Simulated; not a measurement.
Level of theory: DFT PBE, scalar-relativistic, plane waves, PAW. All cells share a 420 eV cutoff and Γ-centred k meshes spaced at most about 0.3 Å⁻¹ (about 0.25 or finer for metals, 2π included). No spin polarisation in the final relaxations.

Temperature and zero-point effects are left out.

Two relaxed structures of Zn₂CdSe₃:

A.

```
CELL_PARAMETERS angstrom
7.67567 0.00000 0.00000
-3.83783 6.64733 0.00000
0.00000 0.00000 2.96136
ATOMIC_POSITIONS crystal
Zn 0.66667 0.33333 0.00000
Zn 0.33333 0.66667 0.00000
Cd 0.00000 0.00000 0.00000
Se 0.50000 0.50000 0.50000
Se 0.50000 0.00000 0.50000
Se 0.00000 0.50000 0.50000
```

B.

```
CELL_PARAMETERS angstrom
-2.72098 2.72098 5.21431
2.72098 -2.72098 5.21431
2.72098 2.72098 -5.21431
ATOMIC_POSITIONS crystal
Zn 0.50000 0.00000 0.50000
Zn 0.00000 0.50000 0.50000
Cd 0.00000 0.00000 0.00000
Se 0.75576 0.75576 0.00000
Se 0.24424 0.24424 0.00000
Se 0.50000 0.50000 0.00000
```

Task: Which form is favoured at zero pressure, and by what margin per atom?

Result: A is lower, by 274 meV/atom. A has space group P6/mmm (No. 191), 25.2 Å³/atom and no gap on its mesh; B has space group I4/mmm (No. 139), 25.7 Å³/atom and no gap. Counting Se atoms around Cd and Zn (those within 1.25 times the shortest such distance or 1.15 times the sum of covalent radii, 1.27 where that leaves under three; the shortest distance is added where it exceeds 1.18 times the sum of covalent radii), A has Zn 6, Cd 12 from 4.1 Å and B has Zn 2, Cd 2. In A, Zn has 6 Se at 2.66 Å and 2 Zn at 2.96 Å; around Cd lie 2 Cd at 2.96 Å; around Se lie 4 Zn at 2.66 Å and 2 Se at 2.96 Å. In B, Zn has 2 Cd at 2.72 Å and 2 Se at 2.72 Å; Cd is surrounded by 2 Se at 2.55 Å and 4 Zn at 2.72 Å; Se on a site of symmetry 4mm is surrounded by 1 Cd at 2.55 Å and 1 Se at 2.67 Å; 1 more site not described. Both come from invented guesses. A third cell relaxed alike, in Cmmm, lies 0.42 eV/atom below the lower of the two.

A magnetic state wasn't ruled out in cells without spin, among them I4/mmm. Cells relaxed within their symmetry can be saddle points.

Cost: of two of the runs behind this (PBE cell relaxation; inputs of 6 atoms), the shorter needed 4.6 min of wall time and the longer 6.4 min, on one thread of Arm Neoverse V1. Launch command: `dft run input.yaml --threads 1 --pin off --max-ram 2560MiB --backend cpu --events-out ev --progress --plain --runs-dir out`. The hosts were shared, and the program was a development build.
